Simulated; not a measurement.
**What DFT gives for Cs2SeCl6**

```xyz
9
Lattice="0.0000 5.2378 5.2378 5.2378 0.0000 5.2378 5.2378 5.2378 0.0000" Properties=species:S:1:pos:R:3 pbc="T T T"
Se    0.0000    0.0000    0.0000
Cs    2.6189    2.6189    2.6189
Cs    7.8567    7.8567    7.8567
Cl    2.5141    5.2378    5.2378
Cl    5.2378    2.5141    5.2378
Cl    7.9615    5.2378    5.2378
Cl    5.2378    7.9615    5.2378
Cl    5.2378    5.2378    2.5141
Cl    5.2378    5.2378    7.9615
```

Level: PBE, no spin polarisation; 420 eV; 4×4×4 Γ-centred mesh; fermi-dirac occupations (width 0.1 eV); the program, fixed geometry.

(1) Metal or insulator? Give the gap.

(2) Which atom feels the largest force, and which way?

(3) What is the character of the valence top and the conduction bottom?

(4) What is the formation energy?

Origin: a known structure type with other elements, at an estimated volume, so it need not be a known compound.

## Answers

(1) The gap is 2.37 eV, indirect (the least direct gap found is 2.55 eV). A semilocal functional usually gives too small a gap.

(2) The largest is on Cl5 (and as large on other atoms): 0.62 eV/Å, components (0.00, -0.62, 0.00). It makes 0° with the line to a nearest neighbour, Se1 at 2.51 Å, pointing towards it.

(3) Within 0.7 eV of the edges, the states project mainly on Cl p (97 %) below the gap and on Cl p (48 %) and Se p (47 %) above it.

(4) -1.20 eV an atom against the elements' usual phases (free molecules for gases, crystals otherwise, with no correction for O₂ or N₂), so it is bound against them; other compounds may still compete. Relaxing would lower it.

Timing: the run behind this (9 atoms in its input) took 1.7 min on one thread (processor not recorded). The program was a development build.
